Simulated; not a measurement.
# ZnP (Pm-3m): further runs

Aim: see how the results for ZnP move with the level of theory and the settings. Levels: BLYP, r2SCAN. Tasks: band structure.

Everything below comes from runs of the program. Logs are shortened: lines on timing, memory, paths and dates and some standing lists are left out, and cuts for length are marked.

## 1. The crystal as given

It takes space group Pm-3m (No. 221, cubic). Conventional cell: a = 3.419 Å, b = 3.419 Å, c = 3.419 Å, α = 90.00°, β = 90.00°, γ = 90.00°. Zn (site symmetry m-3m) has 8 P at 2.96 Å as nearest neighbours. P (site symmetry m-3m) is surrounded by 8 Zn at 2.96 Å.

The cell was built by a generator and needn't be a form met in nature.

## 2. Band structure, BLYP

input.yaml

```yaml
crystal:
  lattice:
    - [3.41938516, 0.0, 0.0]
    - [0.0, 3.41938516, 0.0]
    - [0.0, 0.0, 3.41938516]
  atoms:
    - { symbol: Zn, position: [0.0, 0.0, 0.0] }
    - { symbol: P, position: [0.5, 0.5, 0.5] }
hamiltonian:
  xc: blyp
  pseudopotentials: { kind: paw }
kpoints:
  mp_grid: { grid: [8, 8, 8] }
  band_path:
    path:
      - [[0.0, 0.0, 0.0], [0.0, 0.5, 0.0], [0.5, 0.5, 0.0], [0.0, 0.0, 0.0], [0.5, 0.5, 0.5], [0.0, 0.5, 0.0]]
      - [[0.5, 0.5, 0.0], [0.5, 0.5, 0.5]]
    npoints: 14
scf:
  occupations: { method: fermi_dirac, width: 0.05 }
  n_extra_bands: 6
output:
  forces: true
  stress: true
  eigenvalues: true
  fatbands: false
  write_density: true
  write_potential: true
  elf: true
  volumetric_format: npy
```

Potentials or basis: built-in PAW.

The run is started by

```bash
dft run input.yaml --threads 2 --pin off --max-ram 5632MiB --backend cpu --events-out ev --progress --plain --runs-dir out
```

Log:

```text
Warning: RAYON_NUM_THREADS=2 ignored (pool sized by the plan → 2); use --threads N
scf.n_extra_bands = 6 over 9 filled bands (N_el = 17.0): the run solves 15 bands
Engine: dft, aarch64-unknown-linux-gnu
Pseudopotentials: kind: paw
Pseudopotential: Zn, paw, valence charge 12, recommended cutoff 420 eV (normal), Zn.paw
Pseudopotential: P, paw, valence charge 5, recommended cutoff 420 eV (normal), P.paw
Functional definition: BLYP
  parameter beta = 0.0042
  parameter a = 0.04918
  parameter b = 0.132
  parameter c = 0.2533
  parameter d = 0.349
  exchange = b88_x(beta = beta)
  correlation = lyp_c(a = a, b = b, c = c, d = d)
Crystal: 2 atoms, lattice volume = 39.980 Å³
Basis set: ecut = 420 eV, 751 PW (Γ), exchange–correlation on 48×48×48 points (8 copies of the dense FFT grid, shifted against one another)
Bands: 15, of which v1, the nominal top of the filled ones, is band 9 counted from 1 (8 counted from 0)
Symmetry: 48 space group operations
Space group: Pm-3m (ITA 221), of the structure as read, at distance tolerance 3.4e-5 Å
k-points: 35 of 512
Non-local potential: Zn, projectors of the file, l = 0: 2, l = 1: 2, l = 2: 3, l = 3: 1
Non-local potential: P, projectors of the file, l = 0: 2, l = 1: 2, l = 2: 2
PAW form: soft (Blöchl's): semilocal exchange-correlation on the pseudo side does not see the compensation charge
PAW frozen core: Zn, regenerated for the run's functional, and the local potential with it (the file was generated under x = pbe(κ = 0.804, μ = 0.2195149727645171), c = pbe(β = 0.06672455060314922))
PAW frozen core: P, regenerated for the run's functional, and the local potential with it (the file was generated under x = pbe(κ = 0.804, μ = 0.2195149727645171), c = pbe(β = 0.06672455060314922))
PAW one-centre angular grid: Zn, 590 points (default); XC on 64 Gauss nodes
PAW one-centre angular grid: P, 110 points (default); XC on 64 Gauss nodes
Initial density: superposition of atomic densities (neutral atoms: chi_scale 0, normalization atom), corrected by the library's trained network
Initial wavefunctions: pseudopotential atomic-orbital guess
Functional: x = b88, c = lyp
SCF iter   1: F=—  HF=-4086.983977 eV  |F-HF|=—  |Δ(HF+E_count)|=         —  Δρ=7.81e-3  dr2=3.25e-2  ethr=1.77e-3  ⟨swp⟩=5.7  Hψ=2956  notcnv=0  defer=8
preconditioner: auto → none  [metal: Δε(μ)=0.135 eV  Ē_g=12.525 eV  σ=0.050 eV  W_gap=0.50  n_scr=6 (ndim 8)  ℏωp=24.2 eV  f_vac=0.000  D(μ)=1.07/eV (n_scr^D=6)  sad-step TF]
SCF iter   2: F=—  HF=-4086.977571 eV  |F-HF|=—  |Δ(HF+E_count)|=   6.41e-3  Δρ=4.97e-3  dr2=1.28e-2  ethr=1.91e-4  ⟨swp⟩=1.9  Hψ=943  notcnv=0  defer=37
SCF iter   3: F=—  HF=-4086.975398 eV  |F-HF|=—  |Δ(HF+E_count)|=   2.17e-3  Δρ=2.63e-3  dr2=1.67e-3  ethr=7.54e-5  ⟨swp⟩=2.2  Hψ=974  notcnv=0  defer=38
SCF iter   4: F=—  HF=-4086.974435 eV  |F-HF|=—  |Δ(HF+E_count)|=   9.63e-4  Δρ=5.16e-4  dr2=1.47e-4  ethr=9.83e-6  ⟨swp⟩=2.1  Hψ=741  notcnv=0  defer=37
SCF iter   5: F=—  HF=-4086.974423 eV  |F-HF|=—  |Δ(HF+E_count)|=   1.24e-5  Δρ=1.84e-4  dr2=9.46e-6  ethr=8.64e-7  ⟨swp⟩=2.2  Hψ=834  notcnv=0  defer=38
SCF iter   6: F=—  HF=-4086.974444 eV  |F-HF|=—  |Δ(HF+E_count)|=   2.14e-5  Δρ=2.61e-5  dr2=1.84e-7  ethr=5.56e-8  ⟨swp⟩=2.0  Hψ=782  notcnv=0  defer=38
SCF iter   7: F=-4086.974444 eV  HF=-4086.974444 eV  |F-HF|=7.82e-9  |Δ(HF+E_count)|=   2.68e-9  Δρ=4.36e-6  dr2=1.05e-8  ethr=5.88e-10  ⟨swp⟩=13.2  Hψ=3753  notcnv=0
SCF 1 converged in 7 iterations: F = -4086.974444 eV  dr2 = 1.05e-8
NSCF: frozen V_eff on 86 k-points
SCF converged after 7 iterations
Free energy (F): -4086.974444 eV
Harris-Foulkes:  -4086.974444 eV  (|F-HF|=7.82e-9)
Internal energy: -4086.965294 eV  (E = F + TS)
E sigma→0 (E₀):  -4086.969869 eV
Entropy (-TS):   -0.009150 eV (-4.575 meV/atom)
Fermi energy:    7.278901 eV
--- Per-component energies (eV) ---
  E_band       = 22.690939
  E_kinetic    = 195.493161
  E_local      = -1910.689568  (includes V_loc(G=0)·N_el)
  E_nonlocal   = 646.545761
  E_hartree    = 800.614076
  E_xc         = -192.409804
  E_vxc        = -104.467495  (∫ρ·V_xc dr)
  E_paw        = -2414.206334  (= ΣΔE_a)
  E_vpaw       = -405.419545  (= ΣTr[D̂ρ^β])
  E_aug_tail   = -0.000350  (compensation charges beyond the density's cutoff)
  E_ewald      = -1212.263024
  E_core_change = -0.049211  (= ΣΔE_core)
  E_smearing   = -0.009150  (= −TS)
  E_closure    = -0.000000  (closes the sum)
  Σ components = -4086.974444   (vs F -4086.974444, Δ=0.00e0)
--- Forces (eV/Å), atoms counted from 1 ---
  atom   1  Zn    -0.00000000     0.00000000    -0.00000000
  atom   2  P      0.00000000    -0.00000000    -0.00000000
  max |Σ_I F_I| component: 2.51e-30 eV/Å
--- Stress (GPa, compression-positive) ---
       -6.647248      -0.000000       0.000000
       -0.000000      -6.647248       0.000000
        0.000000       0.000000      -6.647248
  P = ⅓ Tr σ = -6.6472 GPa (-66.472 kbar)
--- Band table (eV; the first three rows and the last of 35) ---
  k-point 0: bands = ["-4.3740", "0.2724", "0.2724", "0.4950", "0.4950", "0.4950", "6.8822", "7.1293", "7.1293", "7.1293", "13.1548", "13.1548", "17.8909", "17.8909", "17.8909"]
  k-point 1: bands = ["-4.2237", "0.2774", "0.2892", "0.4770", "0.4770", "0.4967", "5.2533", "7.2783", "7.2783", "8.2554", "13.2915", "13.9308", "16.9818", "16.9818", "17.3086"]
  k-point 2: bands = ["-3.8018", "0.2894", "0.3139", "0.4345", "0.4345", "0.5010", "3.4485", "7.6808", "7.6808", "9.1592", "13.6796", "14.2506", "15.4206", "15.4206", "17.7703"]
  k-point 34: bands = ["-0.8923", "0.1449", "0.1449", "0.1449", "0.5939", "0.5939", "5.6602", "5.6602", "5.6602", "8.0903", "8.7616", "8.7616", "8.7616", "24.3293", "24.3293"]
```

Run time: 1.4 s. Hardware: 2 threads of Arm Neoverse V2, shared host; peak memory 0.3 GiB.

Results:

```
Free energy            : -4086.9744 eV
Pressure               : -6.6 GPa
Band gap on the k mesh : none (metal or under the smearing width)
```

Levels at the corners of the path, in eV from the Fermi level:
```
point  band 5  band 6  band 7  band 8  band 9  band 10  band 11  band 12  band 13  band 14
    Γ   -6.78   -6.78   -0.40   -0.15   -0.15    -0.15     5.88     5.88    10.61    10.61
    X   -6.90   -6.77   -5.71    1.15    1.15     4.03     4.16     6.31     6.31     7.23
    M   -6.69   -6.44   -3.78   -3.78   -1.96     1.56     7.89     7.89     8.64     9.48
    Γ   -6.78   -6.78   -0.40   -0.15   -0.15    -0.15     5.88     5.88    10.61    10.61
    R   -6.69   -6.69   -1.62   -1.62   -1.62     0.81     1.48     1.48     1.48    17.05
    X   -6.90   -6.77   -5.71    1.15    1.15     4.03     4.16     6.31     6.31     7.23
    M   -6.69   -6.44   -3.78   -3.78   -1.96     1.56     7.89     7.89     8.64     9.48
    R   -6.69   -6.69   -1.62   -1.62   -1.62     0.81     1.48     1.48     1.48    17.05
```

Caveat: the PAW data sets come from PBE, with cores solved anew for the run's functional, which leaves a small shift of forces and pressure.

## 3. Band structure, r2SCAN

Edit input.yaml of step 2 so:

```diff
@@ -9,3 +9,3 @@
 hamiltonian:
-  xc: blyp
+  xc: r2scan
   pseudopotentials: { kind: paw }
```

Potentials or basis: built-in PAW.

The run is started by

```bash
dft run input.yaml --threads 2 --pin off --max-ram 5632MiB --backend cpu --events-out ev --progress --plain --runs-dir out
```

Run time: 3.4 s. Hardware: 2 threads of Arm Neoverse V2, shared host; peak memory 0.37 GiB.

It converged, with:

```yaml
Free_energy: -4083.3506 eV
Pressure: -13.4 GPa
Band_gap_on_the_k_mesh: none (metal or under the smearing width)
```

Levels at the corners of the path, in eV from the Fermi level:
| point | band 5 | band 6 | band 7 | band 8 | band 9 | band 10 | band 11 | band 12 | band 13 | band 14 |
| --- | --- | --- | --- | --- | --- | --- | --- | --- | --- | --- |
| Γ | -7.10 | -7.10 | -0.23 | -0.23 | -0.23 | 0.09 | 5.84 | 5.84 | 11.43 | 11.43 |
| X | -7.22 | -7.08 | -6.04 | 1.18 | 1.18 | 4.37 | 4.75 | 6.56 | 6.56 | 7.34 |
| M | -7.01 | -6.71 | -4.17 | -4.17 | -1.87 | 1.67 | 8.44 | 8.44 | 8.93 | 10.11 |
| Γ | -7.10 | -7.10 | -0.23 | -0.23 | -0.23 | 0.09 | 5.84 | 5.84 | 11.43 | 11.43 |
| R | -7.00 | -7.00 | -1.88 | -1.88 | -1.88 | 1.30 | 1.41 | 1.41 | 1.41 | 18.03 |
| X | -7.22 | -7.08 | -6.04 | 1.18 | 1.18 | 4.37 | 4.75 | 6.56 | 6.56 | 7.34 |
| M | -7.01 | -6.71 | -4.17 | -4.17 | -1.87 | 1.67 | 8.44 | 8.44 | 8.93 | 10.11 |
| R | -7.00 | -7.00 | -1.88 | -1.88 | -1.88 | 1.30 | 1.41 | 1.41 | 1.41 | 18.03 |

Caveat: the PAW data sets come from PBE, with cores solved anew for the run's functional, which leaves a small shift of forces and pressure.
